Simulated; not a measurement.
Computed with an electronic-structure code, DFT PBE, scalar-relativistic, plane waves, PAW. All cells share a 420 eV cutoff and Γ-centred k meshes spaced at most about 0.3 Å⁻¹ (about 0.25 or finer for metals, 2π included). No spin polarisation.

These are static total energies at zero pressure.

Two forms of Mg₂Cd₃S₂ were relaxed alike.

A.

```
Mg Cd S
1.0
    -1.77543    1.77543   14.02841
     1.77543   -1.77543   14.02841
     1.77543    1.77543  -14.02841
Mg Cd S
2 3 2
Direct
  0.20898 0.20898 0.00000
  0.79102 0.79102 0.00000
  0.56770 0.56770 0.00000
  0.43230 0.43230 0.00000
  0.00000 0.00000 0.00000
  0.69872 0.69872 0.00000
  0.30128 0.30128 0.00000
```

B.

```
Mg Cd S
1.0
     3.64902    0.00000    0.00000
    -1.82451    3.16014    0.00000
     0.00000    0.00000   13.15272
Mg Cd S
2 3 2
Direct
  0.33333 0.66667 0.11131
  0.00000 0.00000 0.34373
  0.33333 0.66667 0.86318
  0.33333 0.66667 0.52090
  0.66667 0.33333 0.69412
  0.66667 0.33333 0.23665
  0.00000 0.00000 0.00411
```

**Question.** Which is lower in energy, and by how much?

**Answer.** A is lower, by 16 meV/atom. A has space group I4/mmm (No. 139), 25.3 Å³/atom and no gap on its mesh; B has space group P3m1 (No. 156), 21.7 Å³/atom and no gap. Counting Cd or Mg atoms around S (for each partner element, those within 1.25 times its shortest distance or 1.15 times the sum of covalent radii, where it is the nearest in units of that sum or under 1.3), A has S 5 and B has S 6. Both come from invented guesses.

The k mesh leaves some 4 meV/atom of noise in the energy of each metallic cell. Cells relaxed within their symmetry can be saddle points.
